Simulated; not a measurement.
An added P started as a split pair with a P atom in zincblende InP, 65 atoms, charge −1

All numbers come from an electronic-structure code (PAW, plane waves, no spin–orbit coupling) at the single k point (¼, ¼, ¼) without its symmetry partners. The atoms were relaxed with PBEsol in a fixed cell; other functionals are single points on those atoms unless said otherwise. The valence top and gap of the host come from its small cell on a dense mesh, with the band extrema sought between the mesh points, lined up by the mean potential, PBEsol gap 0.57 eV, HSE06 gap 1.44 eV. The charge correction uses an assumed dielectric constant of 12.5.

Relaxed structure:

```
CELL_PARAMETERS angstrom
11.75602 0.00000 0.00000
0.00000 11.75602 0.00000
0.00000 0.00000 11.75602
ATOMIC_POSITIONS crystal
In 0.99817 0.00032 0.99844
In 0.00272 0.00278 0.49871
In 0.00820 0.49650 0.01063
In 0.00373 0.49961 0.49668
In 0.50260 0.99934 0.99689
In 0.50204 0.00164 0.49745
In 0.50200 0.50205 0.99168
In 0.48984 0.49827 0.49703
In 0.25164 0.24962 0.99994
In 0.24568 0.24486 0.49802
In 0.23983 0.75153 0.00977
In 0.24713 0.75048 0.49679
In 0.74550 0.24883 0.99547
In 0.74902 0.24959 0.49860
In 0.74784 0.74786 0.99279
In 0.75820 0.75198 0.48926
In 0.25034 0.00039 0.24823
In 0.25015 0.00526 0.75234
In 0.25600 0.49825 0.25016
In 0.24829 0.49702 0.74980
In 0.75056 0.00081 0.24726
In 0.74820 0.99230 0.74510
In 0.74949 0.49819 0.24582
In 0.78284 0.49602 0.75403
In 0.99928 0.24940 0.24844
In 0.99994 0.24374 0.75261
In 0.99565 0.75174 0.24856
In 0.00063 0.75164 0.74958
In 0.50065 0.25146 0.24937
In 0.50105 0.25567 0.74653
In 0.50091 0.75199 0.24501
In 0.46549 0.75570 0.75583
P 0.12441 0.12450 0.12317
P 0.12437 0.12397 0.62620
P 0.12514 0.62421 0.13613
P 0.12512 0.62484 0.62414
P 0.62444 0.12530 0.12466
P 0.62509 0.12495 0.62439
P 0.62473 0.62440 0.12147
P 0.54727 0.57589 0.68358
P 0.37912 0.37578 0.12106
P 0.36588 0.36832 0.62080
P 0.37460 0.87713 0.12278
P 0.36644 0.88377 0.61818
P 0.87306 0.37053 0.12280
P 0.88481 0.36662 0.61930
P 0.87152 0.87413 0.12054
P 0.88126 0.87762 0.61946
P 0.37505 0.12504 0.37267
P 0.37900 0.12838 0.87453
P 0.37574 0.62939 0.37113
P 0.35702 0.62377 0.88790
P 0.87489 0.12492 0.37363
P 0.86977 0.12011 0.87310
P 0.87707 0.62097 0.36930
P 0.89165 0.62543 0.88832
P 0.12713 0.37330 0.37110
P 0.12341 0.37185 0.87622
P 0.12306 0.87629 0.37142
P 0.12580 0.87678 0.87529
P 0.62426 0.37780 0.37580
P 0.63201 0.38039 0.86689
P 0.62587 0.87521 0.37170
P 0.61737 0.86879 0.86765
P 0.70309 0.67569 0.67583
```

Chemical potentials μ are those of reference phases of the elements at zero temperature by the same functional (the usual solids, diamond for C, grey Sn, and the molecules H2, N2, O2, F2, Cl2, Br2 and S8).

```
functional  E(defect) − E(host) − Σ nμ + q·E_VBM (eV)  monopole (eV)  alignment (eV)  formation energy at E_F = VBM (eV)  moment (μB)             wall time, shared host
    PBEsol                                       3.66           0.14           -0.05                                3.75  0 (no spin)  13 s on NVIDIA GB200 (relaxation)
     HSE06                                       4.57           0.14           -0.04                                4.67  0 (no spin)               28 s on NVIDIA GB200
```

Q: How does the monopole term follow by hand for this cubic cell?

A: q²·α·e²/(4πε₀)/(2εL) with the Madelung constant α = 2.837 and e²/4πε₀ = 14.40 eV·Å: 1 × 2.837 × 14.40 / (2 × 12.5 × 11.756) = 0.14 eV.

HSE06 one-electron levels near the gap (the ten most localised at most), from the host's valence top, not corrected for the charge's images:

```tsv
level (eV)	spin	filling	atoms sharing it	element of the atom with most weight
-0.18	both	2.00	48.2	spread
-0.15	both	2.00	43.7	spread
0.43	both	2.00	8.8	P
0.73	both	2.00	7.8	P
```

All elements are taken at their own reference at once; growth conditions shift these energies, within the limits that competing phases set.

One k point and a cell of this size can leave errors of several tenths of an eV in such numbers.
